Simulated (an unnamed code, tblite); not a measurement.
Cu$_{2}$Se: GFN2-xTB, run from Python

These are simulated results from tblite 0.8.0, not measurements. The cell was built from a prototype and was relaxed with r2SCAN in plane waves (unnamed code). Not every such cell is a known phase. All runs are without spin polarisation.

It is cubic, Fm-3m (No. 225); conventional cell a = 5.775 Å, 16.05 Å³ an atom. Around Se lie 8 Cu at 2.50 Å; around Cu lie 4 Se at 2.50 Å.

tblite solves periodic systems at the zone centre alone, so the script builds a cluster of 2×2×2 conventional cells (96 atoms), which folds in a coarse mesh of k points.

Input script:

```python
import json
from ase import Atoms
from ase.build import make_supercell
from ase.units import Bohr, GPa, Hartree
from tblite.interface import Calculator

atoms = Atoms(['Se', 'Cu', 'Cu'],
              cell=[[-0.0, 2.887485, 2.887485], [2.887485, -0.0, 2.887485], [2.887485, 2.887485, -0.0]],
              scaled_positions=[[0.0, -0.0, -0.0], [0.25, 0.25, 0.25], [0.75, 0.75, 0.75]],
              pbc=True)
cluster = make_supercell(atoms, [[-2, 2, 2], [2, -2, 2], [2, 2, -2]])
calc = Calculator('GFN2-xTB', cluster.numbers, cluster.positions / Bohr, lattice=cluster.cell[:] / Bohr, periodic=cluster.pbc)
calc.set('temperature', 0.02 / Hartree)
calc.set('max-iter', 150)
res = calc.singlepoint()
levels = res.get('orbital-energies') * Hartree
nv = round(res.get('orbital-occupations').sum() / 2)
cells = len(cluster) // len(atoms)
out = {'energy_per_cell': res.get('energy') * Hartree / cells, 'homo': levels[nv - 1], 'lumo': levels[nv],
       'stress': (-res.get('virial') * Hartree / cluster.get_volume() / GPa).tolist(), 'charges': res.get('charges')[:len(atoms)].tolist(), 'electrons': 2 * nv / cells}
json.dump(out, open('results.json', 'w'))
for key, value in out.items():
    print(key, value)
```

Command: `python run.py`.

What it printed:

```
------------------------------------------------------------
  cycle        total energy    energy error   density error
------------------------------------------------------------
      1     -353.9333683827  -3.5452223E+02   1.8420333E-01
      2     -354.7270378841  -7.9366950E-01   9.7656653E-02
      3     -354.8019330546  -7.4895171E-02   3.9472750E-02
      4     -354.8614924796  -5.9559425E-02   6.4653476E-03
      5     -354.8628077962  -1.3153166E-03   1.6700367E-03
      6     -354.8629146110  -1.0681479E-04   2.4822661E-04
      7     -354.8629134363   1.1746760E-06   1.4218505E-04
      8     -354.8629146754  -1.2391350E-06   1.0817240E-05
      9     -354.8629146898  -1.4417310E-08   6.8738506E-06
------------------------------------------------------------

energy_per_cell -301.75974241741136
homo -8.902189134361093
lumo -6.512340558652584
stress [[-2.5787318983681136, -6.177195619383665e-05, -6.177195600971799e-05], [-6.177195619376206e-05, -2.5787318983680914, -6.177195623153001e-05], [-6.177195600977547e-05, -6.177195623151605e-05, -2.578731898368363]]
charges [-0.859053919128886, 0.4296656362169232, 0.4296022729524008]
electrons 28.0
```

The cycle table is in hartree for the whole cluster, and the lines after it are in eV (the energy for one cell). The printed stress is in GPa and positive in compression, and the pressure is its mean diagonal.

GFN2-xTB gives a gap of 2.39 eV. On the same cell, plane-wave PBE (unnamed code, 8×8×8 k points and the special points) gives no gap at the points read and r2SCAN no gap at the points read; on shared hosts these took about 2.9 and 8.1 core-seconds on the 3-atom cell.

The same script was run on cells scaled at fixed shape and fractional coordinates:

| volume (Å³/atom) | energy (meV/atom) | pressure (GPa, positive in compression) | gap (eV) |
| --- | --- | --- | --- |
| 14.12 | -4.9 | 1.60 | 2.58 |
| 15.09 | -9.0 | -0.58 | 2.64 |
| 16.05 | 0.0 | -2.58 | 2.39 |
| 17.01 | 20.8 | -4.32 | 1.51 |
| 17.98 | 50.9 | -5.77 | 0.80 |

A Birch-Murnaghan fit puts the minimum at 14.89 Å³/atom, 7.2 % below the given cell, with a bulk modulus of 35.5 GPa at fixed shape.

xTB was fitted mostly to molecules, and a small cluster samples few k points, so gaps, pressures and kinks along a curve can be far from a solid's.

Spin-orbit coupling is left out.
